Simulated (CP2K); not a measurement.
# AgAu (P4/mmm) in CP2K: relaxation of cell and atoms with PBEsol

Aim: the relaxation of cell and atoms of AgAu with PBEsol.

All numbers are computed with CP2K 2026.2; they aren't measurements. Logs are shortened: lines on timing, memory, paths and dates and some standing lists are left out, and cuts for length are marked.

## 1. Starting point

Symmetry: P4/mmm, No. 123, tetragonal system. The conventional cell has a = 2.918 Å, b = 2.918 Å, c = 4.190 Å, α = 90.00°, β = 90.00°, γ = 90.00°. Around Ag (site symmetry 4/mmm) lie 4 Ag at 2.92 Å and 8 Au at 2.94 Å. Au (site symmetry 4/mmm) has 4 Au at 2.92 Å and 8 Ag at 2.94 Å as nearest neighbours.

The cell was built by a generator and needn't be a form met in nature.

## 2. Relaxation of cell and atoms, PBEsol, target pressure 10 GPa, at which the enthalpy is minimised

agau_vcrelax.inp

```
&GLOBAL
  PROJECT agau_vcrelax
  RUN_TYPE CELL_OPT
  PRINT_LEVEL LOW
&END GLOBAL
&FORCE_EVAL
  METHOD QS
  STRESS_TENSOR ANALYTICAL
  &DFT
    BASIS_SET_FILE_NAME BASIS_MOLOPT_UZH
    POTENTIAL_FILE_NAME POTENTIAL_UZH
    &MGRID
      CUTOFF 500
      REL_CUTOFF 60
      NGRIDS 4
    &END MGRID
    &QS
      METHOD GPW
      EPS_DEFAULT 1.0E-9
      EXTRAPOLATION USE_PREV_P
    &END QS
    &KPOINTS
      SCHEME MONKHORST-PACK 7 7 5
      GAMMA_CENTERED T
    &END KPOINTS
    &SCF
      SCF_GUESS ATOMIC
      EPS_SCF 1.0E-6
      MAX_SCF 100
      ADDED_MOS 16
      CHOLESKY OFF
      EPS_EIGVAL 1.0E-7
      &DIAGONALIZATION ON
        ALGORITHM STANDARD
      &END DIAGONALIZATION
      &MIXING ON
        METHOD BROYDEN_MIXING
        ALPHA 0.4
        BETA 1.5
        NBUFFER 8
      &END MIXING
      &SMEAR ON
        METHOD FERMI_DIRAC
        ELECTRONIC_TEMPERATURE [K] 580.226
      &END SMEAR
    &END SCF
    &XC
      &XC_FUNCTIONAL
        &GGA_X_PBE_SOL
        &END GGA_X_PBE_SOL
        &GGA_C_PBE_SOL
        &END GGA_C_PBE_SOL
      &END XC_FUNCTIONAL
    &END XC
    &PRINT
      &KPOINTS ON
      &END KPOINTS
      &MULLIKEN ON
        &EACH
          CELL_OPT 0
        &END EACH
        ADD_LAST NUMERIC
      &END MULLIKEN
      &MO ON
        ENERGIES T
        OCCUPATION_NUMBERS T
        &EACH
          QS_SCF 0
          CELL_OPT 0
        &END EACH
        ADD_LAST NUMERIC
      &END MO
      &LOWDIN ON
        &EACH
          CELL_OPT 0
        &END EACH
        ADD_LAST NUMERIC
      &END LOWDIN
      &HIRSHFELD ON
        SHAPE_FUNCTION DENSITY
        &EACH
          CELL_OPT 0
        &END EACH
        ADD_LAST NUMERIC
      &END HIRSHFELD
    &END PRINT
  &END DFT
  &SUBSYS
    &CELL
      A 2.9180000000 0.0000000000 0.0000000000
      B 0.0000000000 2.9180000000 0.0000000000
      C 0.0000000000 0.0000000000 4.1895200000
      PERIODIC XYZ
    &END CELL
    &COORD
      SCALED
      Ag  0.0000000000 0.0000000000 0.0000000000
      Au  0.5000000000 0.5000000000 0.5000000000
    &END COORD
    &KIND Ag
      BASIS_SET TZVP-MOLOPT-PBE-GTH-q11
      POTENTIAL GTH-PBE-q11
    &END KIND
    &KIND Au
      BASIS_SET TZVP-MOLOPT-PBE-GTH-q11
      POTENTIAL GTH-PBE-q11
    &END KIND
    &PRINT
      &ATOMIC_COORDINATES ON
      &END ATOMIC_COORDINATES
      &CELL ON
      &END CELL
    &END PRINT
  &END SUBSYS
  &PRINT
    &FORCES ON
    &END FORCES
    &STRESS_TENSOR ON
    &END STRESS_TENSOR
  &END PRINT
&END FORCE_EVAL
&MOTION
  &CELL_OPT
    OPTIMIZER BFGS
    MAX_ITER 40
    MAX_FORCE [eV*angstrom^-1] 0.03
    RMS_FORCE [eV*angstrom^-1] 0.03
    MAX_DR 1.0E-2
    RMS_DR 1.0E-2
    EXTERNAL_PRESSURE [bar] 100000.0
    PRESSURE_TOLERANCE [bar] 300
    KEEP_SPACE_GROUP T
  &END CELL_OPT
  &PRINT
    &TRAJECTORY ON
    &END TRAJECTORY
    &CELL ON
    &END CELL
    &FORCES ON
    &END FORCES
    &STRESS ON
    &END STRESS
    &RESTART OFF
    &END RESTART
    &RESTART_HISTORY OFF
    &END RESTART_HISTORY
  &END PRINT
&END MOTION
```

Potentials or basis: POTENTIAL_UZH Ag GTH-PBE-q11, Au GTH-PBE-q11; TZVP-MOLOPT-PBE-GTH basis.

The run is started by

```console
OMP_NUM_THREADS=1 cp2k.psmp -i agau_vcrelax.inp -o agau_vcrelax.out
```

agau_vcrelax.out:

```text

 CP2K| version string:                                       CP2K version 2026.2
 CP2K| Input file name                                          agau_vcrelax.inp

 GLOBAL| Force Environment number                                              1
 GLOBAL| Basis set file name                                    BASIS_MOLOPT_UZH
 GLOBAL| Potential file name                                       POTENTIAL_UZH
 GLOBAL| MM Potential file name                                     MM_POTENTIAL
 GLOBAL| Coordinate file name                                      __STD_INPUT__
 GLOBAL| Method name                                                        CP2K
 GLOBAL| Project name                                               agau_vcrelax
 GLOBAL| Run type                                                       CELL_OPT
 GLOBAL| FFT library                                                       FFTW3
 GLOBAL| Diagonalization library                                       ScaLAPACK
[... 5 lines left out ...]
 GLOBAL| Total number of message passing processes                             1
 GLOBAL| Number of threads for this process                                    1
 GLOBAL| CPU model name                          Intel(R) Xeon(R) Platinum 8488C

 CELL| Volume [angstrom^3]:                                            35.672606
 CELL| Vector a [angstrom]:       2.918     0.000     0.000   |a| =     2.918000
 CELL| Vector b [angstrom]:       0.000     2.918     0.000   |b| =     2.918000
 CELL| Vector c [angstrom]:       0.000     0.000     4.190   |c| =     4.189520
 CELL| Angle (b,c), alpha [degree]:                                    90.000000
 CELL| Angle (a,c), beta  [degree]:                                    90.000000
 CELL| Angle (a,b), gamma [degree]:                                    90.000000
 CELL| Numerically orthorhombic:                                             YES
 CELL| Periodicity                                                           XYZ

 CELL_REF| Volume [angstrom^3]:                                        35.672606
 CELL_REF| Vector a [angstrom     2.918     0.000     0.000   |a| =     2.918000
 CELL_REF| Vector b [angstrom     0.000     2.918     0.000   |b| =     2.918000
 CELL_REF| Vector c [angstrom     0.000     0.000     4.190   |c| =     4.189520
 CELL_REF| Angle (b,c), alpha [degree]:                                90.000000
 CELL_REF| Angle (a,c), beta  [degree]:                                90.000000
 CELL_REF| Angle (a,b), gamma [degree]:                                90.000000
 CELL_REF| Numerically orthorhombic:                                         YES
 CELL_REF| Periodicity                                                       XYZ

[... 9 lines left out ...]

  Total number of            - Atomic kinds:                                   2
                             - Atoms:                                          2
                             - Shell sets:                                     2
                             - Shells:                                        20
                             - Primitive Cartesian functions:                 11
                             - Cartesian basis functions:                     80
                             - Spherical basis functions:                     68

  Maximum angular momentum of- Orbital basis functions:                        3
                             - Local part of the GTH pseudopotential:          0
                             - Non-local part of the GTH pseudopotential:      4

 MODULE QUICKSTEP: ATOMIC COORDINATES IN ANGSTROM

   Atom Kind Element         X             Y             Z       Z(eff)     Mass
      1    1 Ag   47      0.000000      0.000000      0.000000  11.0000 107.8682
      2    2 Au   79      1.459000      1.459000      2.094760  11.0000 196.9666

 SCF PARAMETERS         Density guess:                                    ATOMIC
                        --------------------------------------------------------
                        max_scf:                                             100
[... 7 lines left out ...]
                        --------------------------------------------------------
                        level_shift [a.u.]:                             0.000000
                        added MOs                                        16    0
                        --------------------------------------------------------
                        Mixing method:                            BROYDEN_MIXING
                                                charge density mixing in g-space
                        --------------------------------------------------------
                        Smear method:                                FERMI_DIRAC
                        Electronic temperature [K]:                        580.2
[... 1123 lines left out ...]
  ------------------------------------------------------------------------------
     1 NoMix/Diag. 0.40E+00    3.5     0.11732963       -70.2973169237 -7.03E+01
     2 Broy./Diag. 0.40E+00    4.5     0.02279967       -70.2507990611  4.65E-02
     3 Broy./Diag. 0.40E+00    4.6     0.01863688       -70.3059234815 -5.51E-02
     4 Broy./Diag. 0.40E+00    4.7     0.01386701       -70.2094619270  9.65E-02
     5 Broy./Diag. 0.40E+00    4.5     0.00605618       -70.1538762470  5.56E-02
     6 Broy./Diag. 0.40E+00    4.6     0.00200919       -70.1438382159  1.00E-02
     7 Broy./Diag. 0.40E+00    4.5     0.00070912       -70.1525437683 -8.71E-03
     8 Broy./Diag. 0.40E+00    4.6     0.00044435       -70.1569466942 -4.40E-03
     9 Broy./Diag. 0.40E+00    4.9     0.00027974       -70.1562746757  6.72E-04
    10 Broy./Diag. 0.40E+00    5.1     0.00002358       -70.1556486901  6.26E-04
    11 Broy./Diag. 0.40E+00    5.3     0.00000533       -70.1556332480  1.54E-05
    12 Broy./Diag. 0.40E+00    4.7     0.00000266       -70.1556441006 -1.09E-05
    13 Broy./Diag. 0.40E+00    4.8     0.00000022       -70.1556452446 -1.14E-06
[... 321 lines left out ...]
 OPT| Scaling factor                                                0.0000000000
 OPT| Step size                                                     0.0196360198
 OPT| Trust radius                                                  0.4724315332
 OPT| Decrease in energy                                                      NO
 OPT|
 OPT| Maximum step size                                             0.0196360198
 OPT| Convergence limit for maximum step size                       0.0100000000
 OPT| Maximum step size is converged                                          NO
 OPT|
 OPT| RMS step size                                                 0.0080591332
 OPT| Convergence limit for RMS step size                           0.0100000000
 OPT| RMS step size is converged                                             YES
 OPT|
 OPT| Maximum gradient                                              0.0003515465
 OPT| Convergence limit for maximum gradient                        0.0005834072
 OPT| Maximum gradient is converged                                          YES
 OPT|
 OPT| RMS gradient                                                  0.0001631714
 OPT| Convergence limit for RMS gradient                            0.0005834072
 OPT| RMS gradient is converged                                              YES
 OPT|
 OPT| Pressure deviation [bar]                                   2615.2418777437
 OPT| Pressure tolerance [bar]                                    300.0000000000
 OPT| Pressure is converged                                                   NO
 OPT| **************************************************************************
[... 100 lines left out ...]
 OPT| Scaling factor                                                0.0000000000
 OPT| Step size                                                     0.0040516996
 OPT| Trust radius                                                  0.4724315332
 OPT| Decrease in energy                                                      NO
 OPT|
 OPT| Maximum step size                                             0.0040516996
 OPT| Convergence limit for maximum step size                       0.0100000000
 OPT| Maximum step size is converged                                         YES
 OPT|
 OPT| RMS step size                                                 0.0014282729
 OPT| Convergence limit for RMS step size                           0.0100000000
 OPT| RMS step size is converged                                             YES
 OPT|
 OPT| Maximum gradient                                              0.0000070419
 OPT| Convergence limit for maximum gradient                        0.0005834072
 OPT| Maximum gradient is converged                                          YES
 OPT|
 OPT| RMS gradient                                                  0.0000035089
 OPT| Convergence limit for RMS gradient                            0.0005834072
 OPT| RMS gradient is converged                                              YES
 OPT|
 OPT| Pressure deviation [bar]                                     57.7205313002
 OPT| Pressure tolerance [bar]                                    300.0000000000
 OPT| Pressure is converged                                                  YES
 OPT| **************************************************************************

 *******************************************************************************
 ***                    GEOMETRY OPTIMIZATION COMPLETED                      ***
 *******************************************************************************

 write_final_structure: Optimization converged, writing XYZ file gladly:
  agau_vcrelax-FINAL-1_11.xyz

 write_final_structure: Optimization converged, writing CIF file gladly:
  agau_vcrelax-FINAL-1_11.cif

 write_final_structure: Done!

                    Reevaluating energy at the minimum

 CELL| Volume [angstrom^3]:                                            32.292695
 CELL| Vector a [angstrom]:       2.860     0.000     0.000   |a| =     2.860303
 CELL| Vector b [angstrom]:       0.000     2.860     0.000   |b| =     2.860303
 CELL| Vector c [angstrom]:       0.000     0.000     3.947   |c| =     3.947119
 CELL| Angle (b,c), alpha [degree]:                                    90.000000
 CELL| Angle (a,c), beta  [degree]:                                    90.000000
 CELL| Angle (a,b), gamma [degree]:                                    90.000000
 CELL| Numerically orthorhombic:                                             YES
 CELL| Periodicity                                                           XYZ
[... 491 lines left out ...]
 MO|     26               1.565516              42.599852               0.000000
 MO|     27               1.604873              43.670821               0.000000
 MO| Sum:                                                              22.000000
 MO| E(Fermi):            0.360660 a.u.          9.814067 eV

 [... the levels of further k-points ...]

 !-----------------------------------------------------------------------------!
                     Mulliken Population Analysis

 #  Atom  Element  Kind  Atomic population                           Net charge
       1     Ag       1         11.115935                             -0.115935
       2     Au       2         10.884065                              0.115935
 # Total charge                             22.000000                  0.000000

 !-----------------------------------------------------------------------------!

 !-----------------------------------------------------------------------------!
                           Hirshfeld Charges

  #Atom  Element  Kind  Ref Charge     Population                    Net charge
      1       Ag     1      11.000         10.988                         0.012
      2       Au     2      11.000         11.012                        -0.012

  Total Charge                                                           -0.000
 !-----------------------------------------------------------------------------!

 LOWDIN POPULATION ANALYSIS

 #  Atom  Element  Kind  Atomic population                           Net charge
       1     Ag       1         11.390657                             -0.390657
       2     Au       2         10.609343                              0.390657
 # Total charge                             22.000000                  0.000000

 ENERGY| Total FORCE_EVAL ( QS ) energy [hartree]            -70.156685363554573
```

Run time: 12 min. Hardware: 1 thread of Intel Xeon Platinum 8488C (Sapphire Rapids), shared host; peak memory 0.51 GiB.

What came out:

```yaml
Free_energy: -1909.0605 eV
Relaxed_volume: 16.15 Å³/atom
Relaxed_cell: a = 2.860 Å, b = 2.860 Å, c = 3.947 Å, α = 90.00°, β = 90.00°, γ = 90.00°
Space_group_after_relaxing_to_0.05_Å: P4/mmm (No. 123)
Energy_change_on_relaxing_the_enthalpy_is_what_falls: +17.0 meV/atom
Ionic_steps: 13
Pressure_after_relaxing: 10.0 GPa
Band_gap_on_the_k_mesh: none (metal or under the smearing width)
Mulliken_charges: Ag -0.12; Au +0.12 e
Hirshfeld_charges: Ag +0.01; Au -0.01 e
```

Step by step:
| step | energy change (eV) | largest force (eV/Å) | volume (Å³) |
| --- | --- | --- | --- |
| 1 | 0.0000 | 0.0000 | 35.67 |
| 2 | -0.0087 | 0.0000 | 35.33 |
| 3 | 0.0899 | 0.0000 | 31.80 |
| 4 | 0.0308 | 0.0000 | 32.60 |
| 5 | 0.0378 | 0.0000 | 32.48 |
| 6 | 0.0419 | 0.0000 | 32.41 |
| 7 | 0.0500 | 0.0000 | 32.25 |
| 8 | 0.0574 | 0.0000 | 32.08 |
| 9 | 0.0623 | 0.0000 | 31.92 |
| 10 | 0.0537 | 0.0000 | 32.00 |
| 11 | 0.0366 | 0.0000 | 32.25 |
| 12 | 0.0340 | 0.0000 | 32.29 |
| 13 | 0.0340 | 0.0000 | 32.29 |

Final structure:
```xyz
2
Lattice="2.8603 0.0000 0.0000 0.0000 2.8603 0.0000 0.0000 0.0000 3.9471" Properties=species:S:1:pos:R:3 pbc="T T T"
Ag    0.0000    0.0000    0.0000
Au    1.4302    1.4302    1.9736
```

Caveat: Mulliken charges move with the basis; with these potentials and basis sets, volumes of gold and of layered tellurides can stand 1.5 % and more from those of plane-wave programs; the potentials were made for another functional, which shifts forces and pressure; the basis of atomic orbitals isn't converged, which shifts pressures, moduli and gaps. The run has no spin-orbit coupling, so splittings on Au are missing.
